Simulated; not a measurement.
# HfTe2: a single-point run

Aim: a sound single-point run of HfTe2. The structure is shown as the input types it. The cell is built on a prototype (1T monolayer) and needn't be the phase found in nature.

Method: density functional or hybrid calculation with the settings of its input, plane waves (as first typed).

3 further runs of the same task are left out: 3 that didn't finish.

**1. The structure to begin with**

The structure is trigonal, space group P-3m1 (No. 164). Conventional cell: a = 4.029 Å, b = 4.029 Å, c = 31.352 Å, α = 90.00°, β = 90.00°, γ = 120.00°. Hf (site symmetry -3m) has 6 Te at 2.90 Å as nearest neighbours. Around Te (site symmetry 3m) lie 3 Hf at 2.90 Å.

As a file:

```cif
data_structure
_symmetry_space_group_name_H-M 'P 1'
_symmetry_Int_Tables_number 1
_cell_length_a 4.0292
_cell_length_b 4.0292
_cell_length_c 31.3519
_cell_angle_alpha 90.000
_cell_angle_beta 90.000
_cell_angle_gamma 120.000
_cell_volume 440.79
loop_
_atom_site_label
_atom_site_type_symbol
_atom_site_fract_x
_atom_site_fract_y
_atom_site_fract_z
_atom_site_occupancy
Hf1 Hf 0.00000 0.00000 0.28706 1
Te1 Te 0.33333 0.66667 0.34205 1
Te2 Te 0.66667 0.33333 0.23208 1
```

**2. Input and run**

Input file input.yaml:

```yaml
crystal:
  lattice:
    - [4.0291920155, 0.0, 0.0]
    - [-2.0145960078, 3.4893826421, 0.0]
    - [0.0, 0.0, 31.3519144792]
  atoms:
    - { symbol: Hf, position: [0.0, 0.0, 0.2870638093] }
    - { symbol: Te, position: [0.3333333333, 0.6666666667, 0.3420470742] }
    - { symbol: Te, position: [0.6666666667, 0.3333333333, 0.2320805445] }
  periodic: [true, true, false]
kpoints:
  mp_grid: { grid: [6, 6, 1] }
hamiltonian:
  xc: pbe
scf:
  occupations: { method: fermi_dirac, width: 0.02 }
  n_extra_bands: 4
  max_iter: 91
output:
  forces: true
  stress: true
  eigenvalues: true
basis:
  ecutrho_ratio: 1
```

Command:

```bash
> dft run input.yaml --threads 4 --pin off --max-ram 4608MiB --backend cpu --events-out ev --progress --plain --runs-dir out
```

What it wrote (excerpt; [...] marks lines left out):

```text
Warning: basis.ecutrho_ratio = 1 (ecutrho = 420 eV) is below the records' recommended 1680 eV
settings of this run that can trade accuracy for cost: basis.ecutrho_ratio < 4. Do not mix this run's numbers with those of runs without the same settings; the input reference describes each key
Warning: RAYON_NUM_THREADS=4 ignored (pool sized by the plan → 4); use --threads N
scf.n_extra_bands = 4 over 29 filled bands (N_el = 58.0): the run solves 33 bands
[...]
Pseudopotentials: kind: paw
Pseudopotential: Hf, paw, valence charge 26, recommended cutoff 420 eV (normal), Hf.paw
Pseudopotential: Te, paw, valence charge 16, recommended cutoff 420 eV (normal), Te.paw
Functional definition: PBE
[...]
Crystal: 3 atoms, lattice volume = 440.789 Å³
Basis set: ecut = 420 eV, 8661 PW (Γ), exchange–correlation on 40×40×320 points (8 copies of the dense FFT grid, shifted against one another)
Bands: 33, of which v1, the nominal top of the filled ones, is band 29 counted from 1 (28 counted from 0)
Symmetry: 12 space group operations
Space group: P-3m1 (ITA 164), of the structure as read, at distance tolerance 7.6e-5 Å
k-points: 7 of 36
[...]
SCF iter   1: F=—  HF=-29684.329918 eV  |F-HF|=—  |Δ(HF+E_count)|=         —  Δρ=2.28e-3  dr2=8.56e-3  ethr=1.77e-3  ⟨swp⟩=11.3  Hψ=1090  notcnv=0
[...]
SCF iter   7: F=-29684.350262 eV  HF=-29684.350261 eV  |F-HF|=1.43e-7  |Δ(HF+E_count)|=   3.26e-6  Δρ=6.35e-6  dr2=5.10e-8  ethr=1.72e-10  ⟨swp⟩=7.4  Hψ=1419  notcnv=0
[...]
SCF converged after 7 iterations
Free energy (F): -29684.350262 eV
[...]
E sigma→0 (E₀):  -29684.348780 eV
Entropy (-TS):   -0.002964 eV (-0.988 meV/atom)
Fermi energy:    -4.696881 eV
[...]
--- Forces (eV/Å), atoms counted from 1 ---
  atom   1  Hf     0.00000000     0.00000000     0.00000000
  atom   2  Te     0.00000000    -0.00000000     0.22212554
  atom   3  Te    -0.00000000     0.00000000    -0.22212554
[...]
--- 2D stress c σ (N/m, compression-positive) ---
        1.160237      -0.000000       0.000000
       -0.000000       1.160237       0.000000
        0.000000       0.000000       0.000000
  P = ½ c Tr σ = 1.1602 N/m
--- Band table (eV; the first three rows and the last of 7) ---
[...]
settings of this run that can trade accuracy for cost: basis.ecutrho_ratio < 4. Do not mix this run's numbers with those of runs without the same settings; the input reference describes each key
```

It took 4.2 s on 4 threads of an Arm CPU, shared host; peak memory 0.83 GiB.

**3. A second look at the input**

This run ends as converged, with warnings (cutoff below recommended). Its log warns: «basis.ecutrho_ratio = 1 (ecutrho = 420 eV) is below the records' recommended 1680 eV»

The suspect setting: basis.ecutrho_ratio is 1. The density grid can't hold the products of the orbitals.

Run again and compare: delete basis.ecutrho_ratio (the default then holds).

**4. Second run, to compare**

Besides the cure, the input differs in scf.max_iter, output requests.

input.yaml, as its differences from that of step 2:

```diff
@@ -17,3 +17,2 @@
   n_extra_bands: 4
-  max_iter: 91
 output:
@@ -22,3 +21,5 @@
   eigenvalues: true
-basis:
-  ecutrho_ratio: 1
+  write_density: true
+  write_potential: true
+  elf: true
+  volumetric_format: npy
```

Command:

```bash
> dft run input.yaml --threads 4 --pin off --max-ram 4608MiB --backend cpu --events-out ev --progress --plain --runs-dir out
```

Excerpt of the output:

```text
[...]
Basis set: ecut = 420 eV, 8661 PW (Γ), exchange–correlation on 54×54×432 points (8 copies of the dense FFT grid, shifted against one another)
[...]
k-points: 7 of 36
[...]
SCF iter   1: F=—  HF=-29683.695481 eV  |F-HF|=—  |Δ(HF+E_count)|=         —  Δρ=8.89e-4  dr2=6.50e-3  ethr=1.77e-3  ⟨swp⟩=13.7  Hψ=1312  notcnv=0
preconditioner: auto → LDOS  [insulator: Δε(μ)=0.112 eV  Ē_g=10.564 eV  σ=0.020 eV  W_gap=0.65  n_scr=60 (ndim 8)  ℏωp=9.7 eV  f_vac=0.768  D(μ)=1.96/eV (n_scr^D=8)  ε∞_Penn≈1.8  β→1.0]
SCF iter   2: F=—  HF=-29683.697731 eV  |F-HF|=—  |Δ(HF+E_count)|=   2.25e-3  Δρ=5.98e-4  dr2=4.31e-3  ethr=1.12e-5  ⟨swp⟩=4.1  Hψ=675  notcnv=0
[...]
SCF iter   6: F=—  HF=-29683.696865 eV  |F-HF|=—  |Δ(HF+E_count)|=   3.76e-7  Δρ=9.02e-6  dr2=6.65e-7  ethr=5.29e-9  ⟨swp⟩=3.1  Hψ=466  notcnv=0
SCF iter   7: F=-29683.696865 eV  HF=-29683.696865 eV  |F-HF|=2.43e-9  |Δ(HF+E_count)|=   2.86e-7  Δρ=2.60e-6  dr2=4.08e-8  ethr=1.72e-10  ⟨swp⟩=14.7  Hψ=2378  notcnv=0
[...]
SCF converged after 7 iterations
Free energy (F): -29683.696865 eV
[...]
E sigma→0 (E₀):  -29683.695603 eV
[...]
Fermi energy:    -4.709753 eV
[...]
  P = ½ c Tr σ = -0.4435 N/m
[...]
```

Run time: 5.8 s. Hardware: 4 threads of an Arm CPU, shared host; peak memory 0.86 GiB.

Density in a lattice plane of the grid's cell (edges 4.03 and 31.35 Å, at 0.000 of the third edge), which holds Hf.

Values in e/Å³, 12 rows by 6 columns:
```
0.00 0.00 0.00 0.00 0.00 0.00
0.00 0.00 0.00 0.00 0.00 0.00
0.00 0.00 0.00 0.00 0.00 0.00
0.00 0.00 0.00 0.00 0.00 0.00
0.00 0.00 0.00 0.00 0.00 0.00
0.00 0.00 0.00 0.00 0.00 0.00
0.00 0.00 0.00 0.00 0.00 0.00
0.11 0.15 0.26 0.34 0.26 0.15
0.28 0.20 0.24 0.29 0.24 0.20
0.00 0.00 0.01 0.01 0.01 0.00
0.00 0.00 0.00 0.00 0.00 0.00
0.00 0.00 0.00 0.00 0.00 0.00
```
Columns run along the first of these edges and rows up along the second, over one cell in 6 and 12 even steps from the bottom left corner. Atoms in the plane (fractional): Hf at (0.00, 0.29).

ELF in the same plane.

Ten even steps from ' ' (0.00) to '@' (0.83):
```
            
            
            
            
            
            
            
            
            
            
            
    ::==::  
..--######--
@@##::==::##
..::######::
  ..**%%**..
            
            
            
            
```
Columns run along the first of these edges and rows up along the second, over one cell in 6 and 20 even steps from the bottom left corner. Atoms in the plane (fractional): Hf at (0.00, 0.29).

Both are smooth fields of the valence electrons: close to the nuclei they are not physical.

Maxima of ELF outside the ion cores: 0.84 beside Te, off the lines to its neighbours, 1.5 Å from Te; 0.72 on the Te–Hf line, 1.3 Å from Te.

```
       run     ending    energy change  gap (eV)  force (eV/Å)  cycles   time
 first try  converged  -217.8 meV/atom      0.00          0.22       7  4.2 s
second try  converged                0      0.00          0.25       7  5.8 s
```

**5. Results**

```
                           quantity                      value
                          first try    converged, 7 SCF cycles
                 fault in the input    density grid too coarse
                         second try    converged, 7 SCF cycles
energy (zero set by the potentials)             -29683.6969 eV
                    gap on the mesh  none (metal on this mesh)
                      largest force                 0.250 eV/Å
```

What this shows: Both runs converge, but the first lies -217.8 meV/atom from the second; on mending, the largest force goes from 0.22 to 0.25 eV/Å. The second, on usual settings, is the one to trust of the two, though its own convergence isn't tested here. The largest force in the second run is 0.250 eV/Å, so the atoms are not at their relaxed places.
